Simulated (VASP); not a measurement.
# HgSe in VASP: how settings move the PBEsol single point

Aim: see what changed inputs do to the PBEsol single point of HgSe in the zincblende structure.

Code: VASP 6.6.1. PAW datasets, plane waves. Calculated at 0 K for a non-magnetic cell.

**Experimental background.**

All values are compiled ones for bulk crystals, except where a film is named. HgSe is known to depart from stoichiometry and is normally n-type through native defects, so the electron concentration varies from sample to sample.

The cubic lattice constant at room temperature is given as 6.0853 ± 0.0005 Å [1] and as 6.084 Å [3]; 6.084 Å also appears in [2]. Thermal expansion and zero-point motion make the room-temperature cell larger than a static one, but only slightly, by roughly 0.01 Å at most, since HgSe expands little. The Hg–Se bond length is 2.63 Å [4], as the cell edge requires. The density is 8.25 g/cm³ [8], also in keeping with the cell, and the specific heat cp at room temperature is 0.18 J/(g K) [8], close to the classical limit.

At 295 K the reflectivity of bulk material peaks at 2.82 eV (E₁) and 3.13 eV (E₁+Δ₁) [10]. In the absorption of a thin film the same two transitions peak at 2.87 and 3.20 eV [10]. The splittings are 0.31 and 0.33 eV. They come from spin-orbit coupling, so a calculation without it has a single E₁ transition to set against each pair. These are peak positions in spectra, and reflectivity and absorption peaks need not coincide.

Core levels measured by XPS with Al Kα radiation, on a scale that puts the calibrant line at 283.8 eV, are Se 3d₅/₂ 53.26, 3d₃/₂ 54.00, 3p₃/₂ 159.59, 3p₁/₂ 165.40 and 3s 228.46 eV [11]. The spin-orbit splittings, 0.74 eV for 3d and 5.81 eV for 3p, do not depend on that choice of reference.

The electron effective mass is 0.019 m₀ at 95 K and 0.05 m₀ at room temperature [9]. The conduction band is strongly nonparabolic, so the mass depends on electron concentration, and neither value is a fine test of the curvature at the band edge.

HgSe is a semimetal with inverted bands, and its negative "gap" is the separation Γ₆ − Γ₈. The values are −0.24 eV at 0 K [6], −0.10 eV at room temperature, an old value [7], and −0.061 eV [5]. Warming makes this separation less negative, so the 0 K value is the better one to set beside a static calculation.

The high-temperature Grüneisen parameter derived from thermal expansion, 0.17 [12], is unusually low and comes from an older compilation, so it should be used with caution.

Sources

[1] a printed reference work, on crystal structures and unit cells of minerals
[2] a printed reference work, on semiconductor and metal property tables, Fermi-Dirac integrals
[3] a printed reference work, on general properties of tetrahedral semiconductors
[4] a printed reference work, on covalent radii and interatomic distances in crystals
[5] a printed reference work, on physical parameters of semiconductors and physical constants
[6] a printed reference work, on band gaps and effective masses of semiconductors
[7] a printed reference work, on superconductor critical fields and semiconductor general properties
[8] a printed reference work, on thermal and physical properties of solid materials
[9] a printed reference work, on surface electrical properties of mercury chalcogenide semiconductors
[10] a printed reference work, on optical absorption and reflectance of semiconductors
[11] a printed reference work, on core-level binding energies of selenium and silicon compounds
[12] a printed reference work, on thermal conductivity of diamond-like nonmetallic crystals

The runs below aren't set against these values.

## (1) The structure to begin with

The cell comes from an earlier relaxation with r2SCAN in another program.

It is cubic, F-43m (No. 216); conventional cell a = 6.185 Å, 29.58 Å³ an atom. Near Hg stand 4 Se at 2.68 Å; near Se stand 4 Hg at 2.68 Å.

The structure in full:

```xyz
2
Lattice="0.0000 3.0927 3.0927 3.0927 0.0000 3.0927 3.0927 3.0927 0.0000" Properties=species:S:1:pos:R:3 pbc="T T T"
Hg    0.0000    0.0000    0.0000
Se    1.5463    1.5463    1.5463
```

## (2) Baseline

INCAR reads:

```
ENCUT = 520.000000
SIGMA = 0.020000
EDIFF = 1.00e-07
GGA = PS
PREC = Accurate
IBRION = -1
ISIF = 2
ISMEAR = -1
NBANDS = 16
NELM = 120
NSW = 0
LASPH = .TRUE.
LCHARG = .TRUE.
LELF = .TRUE.
LWAVE = .FALSE.
LREAL = .FALSE.
```

KPOINTS reads:

```
KPOINTS created by Atomic Simulation Environment
0
Gamma
8 8 8
0 0 0
```

POSCAR reads:

```
Hg Se
 1.0000000000000000
    -0.0000000000000000    3.0926650950901058    3.0926650950901058
     3.0926650950901058    0.0000000000000000    3.0926650950901058
     3.0926650950901058    3.0926650950901058    0.0000000000000000
 Hg  Se
   1   1
Cartesian
  0.0000000000000000  0.0000000000000000 -0.0000000000000000
  1.5463325475450529  1.5463325475450529  1.5463325475450529
```

A file KPOINTS_OPT adds named points for the levels; it doesn't enter the self-consistent loop.

Potentials: the recommended PBE PAW datasets, 18 valence electrons.

The run is started by

```bash
> mpirun -np 1 vasp_std
```

The closing lines of the self-consistent loop in OSZICAR:

```text
DAV:  11    -0.480606186622E+01   -0.81026E-05   -0.44104E-05  1152   0.750E-02    0.285E-02
DAV:  12    -0.480605978302E+01    0.20832E-05   -0.82762E-06  1104   0.378E-02    0.746E-03
DAV:  13    -0.480605979214E+01   -0.91115E-08   -0.54923E-07  1056   0.464E-03
   1 F= -.48060598E+01 E0= -.48059834E+01  d E =-.152881E-03
```

Wall time 14 s (1 MPI rank of Intel Xeon 6975P-C, shared host); peak memory 0.21 GiB.

It gives: energy (σ→0) -4.8060 eV, pressure -0.98 GPa, gap on the mesh 0.00 eV.

## (3) Variant 1

Edit INCAR of step 2 so:

```diff
@@ -12,5 +12,5 @@
 LASPH = .TRUE.
-LCHARG = .TRUE.
-LELF = .TRUE.
+LCHARG = .FALSE.
 LWAVE = .FALSE.
 LREAL = .FALSE.
+ALGO = VeryFast
```

KPOINTS is that of step 2.

POSCAR is that of step 2.

The run is started by

```bash
> mpirun -np 1 vasp_std
```

Printed to the terminal (iteration lines stand in OSZICAR):

```text
POSCAR found type information on POSCAR HgSe
 POSCAR found :  2 types and       2 ions
 -----------------------------------------------------------------------------
|                                                                             |
|                                                                             |
|     You enforced a specific xc type in the INCAR file but a different       |
|     I HOPE YOU KNOW WHAT YOU ARE DOING!                                     |
|                                                                             |
 -----------------------------------------------------------------------------

 LDA part: xc-table for (Slater+PW92), standard interpolation
 POSCAR, INCAR and KPOINTS ok, starting setup
 FFT: planning ... GRIDC
 FFT: planning ... GRID_SOFT
 FFT: planning ... GRID
 WAVECAR not read
 entering main loop
```

OSZICAR:

```text
N       E                     dE             d eps       ncg     rms          rms(c)
RMM:   1     0.172374113952E+03    0.17237E+03   -0.53501E+03   464   0.804E+02
RMM:   2     0.373679083733E+02   -0.13501E+03   -0.13036E+03   464   0.194E+02
RMM:   3     0.119647985634E+01   -0.36171E+02   -0.28104E+02   464   0.834E+01
RMM:   4    -0.425414652301E+01   -0.54506E+01   -0.38171E+01   464   0.351E+01
RMM:   5    -0.500520386764E+01   -0.75106E+00   -0.50734E+00   464   0.130E+01
RMM:   6    -0.510119165415E+01   -0.95988E-01   -0.72347E-01   464   0.475E+00
RMM:   7    -0.511382594669E+01   -0.12634E-01   -0.10925E-01   464   0.187E+00
RMM:   8    -0.511571466044E+01   -0.18887E-02   -0.17339E-02   464   0.752E-01
RMM:   9    -0.511601226286E+01   -0.29760E-03   -0.28312E-03  1140   0.308E-01
RMM:  10    -0.511607415278E+01   -0.61890E-04   -0.59146E-04  1122   0.138E-01
RMM:  11    -0.511608112561E+01   -0.69728E-05   -0.64881E-05  1130   0.481E-02
RMM:  12    -0.511608262598E+01   -0.15004E-05   -0.14713E-05  1119   0.221E-02    0.696E+00
RMM:  13    -0.482688882696E+01    0.28919E+00   -0.51055E-01  1810   0.463E+00    0.547E+00
RMM:  14    -0.480905953659E+01    0.17829E-01   -0.15286E-02  1435   0.640E-01    0.257E+00
RMM:  15    -0.480604993638E+01    0.30096E-02   -0.37904E-03  1133   0.656E-01    0.102E-01
RMM:  16    -0.480604152016E+01    0.84162E-05   -0.44604E-04  1076   0.170E-01    0.421E-02
RMM:  17    -0.480605717003E+01   -0.15650E-04   -0.46345E-05  1089   0.658E-02    0.306E-02
RMM:  18    -0.480605952253E+01   -0.23525E-05   -0.92743E-06  1066   0.260E-02    0.932E-03
RMM:  19    -0.480605983353E+01   -0.31100E-06   -0.14229E-06  1101   0.118E-02    0.211E-03
RMM:  20    -0.480605976688E+01    0.66646E-07   -0.19641E-07   823   0.379E-03
   1 F= -.48060598E+01 E0= -.48059833E+01  d E =-.152880E-03
```

OUTCAR, selected sections:

```text
k-points           NKPTS =     29   k-points in BZ     NKDIM =     29   number of bands    NBANDS=     16

   NELECT =      18.0000    total number of electrons

   dimension x,y,z NGX =    36 NGY =   36 NGZ =   36
   dimension x,y,z NGXF=    72 NGYF=   72 NGZF=   72

  energy-cutoff  :      520.00
  volume of cell :       59.16
      direct lattice vectors                 reciprocal lattice vectors
     0.000000000  3.092665095  3.092665095    -0.161672856  0.161672856  0.161672856
     3.092665095  0.000000000  3.092665095     0.161672856 -0.161672856  0.161672856
     3.092665095  3.092665095  0.000000000     0.161672856  0.161672856 -0.161672856

 k-points in reciprocal lattice and weights: KPOINTS created by Atomic Simulation Env
   0.00000000  0.00000000  0.00000000       0.002
   0.12500000  0.00000000  0.00000000       0.016
   0.25000000  0.00000000  0.00000000       0.016
   0.37500000  0.00000000  0.00000000       0.016
   0.50000000  0.00000000  0.00000000       0.008
   0.12500000  0.12500000  0.00000000       0.012
   0.25000000  0.12500000  0.00000000       0.047
   0.37500000  0.12500000  0.00000000       0.047
[... 21 more k-points ...]

 E-fermi :   1.1526

 k-point     1 :       0.0000    0.0000    0.0000
  band No.  band energies     occupation
      1     -12.0062      2.00000
      2      -5.7417      2.00000
      3      -5.7417      2.00000
      4      -5.7417      2.00000
      5      -5.0738      2.00000
      6      -5.0738      2.00000
      7       0.0452      2.00000
      8       1.1385      1.33712
      9       1.1385      1.33712
     10       1.1385      1.33712
     11       6.6170      0.00000
     12       6.6170      0.00000
     13       6.6170      0.00000
     14       9.3541      0.00000
     15      12.3209      0.00000
     16      12.7558      0.00000

 k-point     2 :       0.1250    0.0000    0.0000
  band No.  band energies     occupation
      1     -11.9463      2.00000
      2      -5.7140      2.00000
      3      -5.7140      2.00000
      4      -5.7132      2.00000
      5      -5.0757      2.00000
      6      -5.0757      2.00000
      7      -0.7577      2.00000
      8       0.9933      1.99930
      9       0.9933      1.99930
     10       1.6801      0.00000
     11       6.2478      0.00000
     12       6.8212      0.00000
     13       6.8212      0.00000
     14      10.3476      0.00000
     15      11.4705      0.00000
     16      11.4708      0.00000

 k-point     3 :       0.2500    0.0000    0.0000
  band No.  band energies     occupation
      1     -11.7974      2.00000
      2      -5.6527      2.00000
      3      -5.6527      2.00000
      4      -5.5764      2.00000
      5      -5.0710      2.00000
      6      -5.0710      2.00000
      7      -2.0483      2.00000
      8       0.6685      2.00000
      9       0.6685      2.00000
     10       2.1169      0.00000
     11       6.3945      0.00000
     12       7.1855      0.00000
     13       7.1855      0.00000
     14      10.5237      0.00000
     15      11.1774      0.00000
     16      11.1774      0.00000

[... the tables of k-points 4 to 29 left out ...]

  Total       -0.3561617     -0.3561617     -0.3561617      0.0000000      0.0000000      0.0000000
  in kB       -9.6455964     -9.6455964     -9.6455964      0.0000000      0.0000000      0.0000000
  external PRESSURE =      -9.6455964 kB  Pullay stress =       0.0000000 kB

 POSITION                                       TOTAL-FORCE (eV/Angst)
 -----------------------------------------------------------------------------------
      0.00000      0.00000      0.00000        -0.000000     -0.000000      0.000000
      1.54633      1.54633      1.54633         0.000000      0.000000     -0.000000
 -----------------------------------------------------------------------------------
    total drift:                               -0.000000     -0.000000      0.000000

  FREE ENERGIE OF THE ION-ELECTRON SYSTEM (eV)
  ---------------------------------------------------
  free  energy   TOTEN  =        -4.8060597669 eV

  energy  without entropy=       -4.8059068866  energy(sigma->0) =       -4.80598333
```

It took 18 s on 1 MPI rank of Intel Xeon 6975P-C, shared host; peak memory 0.21 GiB.

Changed: ALGO = VeryFast. VASP runs to the end. Against the reference the energy moves by less than 0.1 meV/atom. The route differs and the result agrees.

[end of part 1 of 3]
